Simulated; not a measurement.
The calculation used DFT PBE, scalar-relativistic, plane waves, PAW. Settings: cutoff 420 eV, Γ-centred meshes spaced at most about 0.3 Å⁻¹, and about 0.25 Å⁻¹ or finer for metals (2π included), Gaussian smearing. No spin polarisation.

These are static total energies at zero pressure.

Compare these two cells of Bi5O2, each relaxed at this level.

A.

```yaml
crystal:
  lattice:
    - [3.11478, -1.75424, 0.00000]
    - [3.11478, 1.75424, 0.00000]
    - [-1.16117, 0.00000, 15.92622]
  atoms:
    - { symbol: Bi, position: [0.00000, 0.00000, 0.00000] }
    - { symbol: Bi, position: [0.81995, 0.81995, 0.21707] }
    - { symbol: Bi, position: [0.18005, 0.18005, 0.78293] }
    - { symbol: Bi, position: [0.38646, 0.38646, 0.39393] }
    - { symbol: Bi, position: [0.61354, 0.61354, 0.60607] }
    - { symbol: O, position: [0.65531, 0.65531, 0.91860] }
    - { symbol: O, position: [0.34469, 0.34469, 0.08141] }
```

B.

```yaml
crystal:
  lattice:
    - [-3.94339, 3.94339, 2.83671]
    - [3.94339, -3.94339, 2.83671]
    - [3.94339, 3.94339, -2.83671]
  atoms:
    - { symbol: Bi, position: [0.61587, 0.21055, 0.82642] }
    - { symbol: Bi, position: [0.38413, 0.78945, 0.17358] }
    - { symbol: Bi, position: [0.78945, 0.61587, 0.40532] }
    - { symbol: Bi, position: [0.21055, 0.38413, 0.59468] }
    - { symbol: Bi, position: [0.00000, 0.00000, 0.00000] }
    - { symbol: O, position: [0.25000, 0.75000, 0.50000] }
    - { symbol: O, position: [0.75000, 0.25000, 0.50000] }
```

Task: Which would you expect to be lower, and how large is the difference?

Result: They are level within the accuracy (4 meV/atom apart, with B the lower in these runs). A has space group C2/m (No. 12), 24.9 Å³/atom and no gap on its mesh; B has space group I4/m (No. 87), 25.2 Å³/atom and no gap. Counting Bi atoms around O (those within 1.25 times the shortest such distance or 1.15 times the sum of covalent radii; a plus sign parts nearer from farther groups), A has O 3+2 and B has O 4. In A, Bi on a site of symmetry 2/m is surrounded by 6 O at 2.43 Å; Bi on a site of symmetry m is surrounded by 2 O at 2.80 Å, 9 Bi at 3.32–3.72 Å, 1 O at 3.54 Å, 1 Bi at 4.05 Å, 1 O at 4.05 Å and 3 Bi at 4.25–4.36 Å; around O lie 3 Bi at 2.43 Å and 2 Bi at 2.80 Å; 1 more site not described. In B, Bi on a site of symmetry m is surrounded by 2 O at 2.37 Å and 12 Bi at 3.45–3.90 Å; around Bi on a site of symmetry 4/m lie 4 Bi at 3.45 Å and 8 Bi at 3.75 Å; around O lie 4 Bi at 2.37 Å and 2 O at 2.84 Å. Both come from invented guesses. The lowest form computed isn't among them: it has space group I4/mmm (No. 139), 25.2 Å³/atom and lies 63 meV/atom below the best shown.

The k mesh leaves some 4 meV/atom of noise in the energy of each metallic cell. These runs have no spin–orbit coupling, which can matter for Bi. In C2/m, I4/m an odd number of electrons in the primitive cell allows no gap without spin; a larger cell or a magnetic state could open one. Cells relaxed within their symmetry can be saddle points. Some candidate types were left out of the draw beforehand, so a known form may be missing.
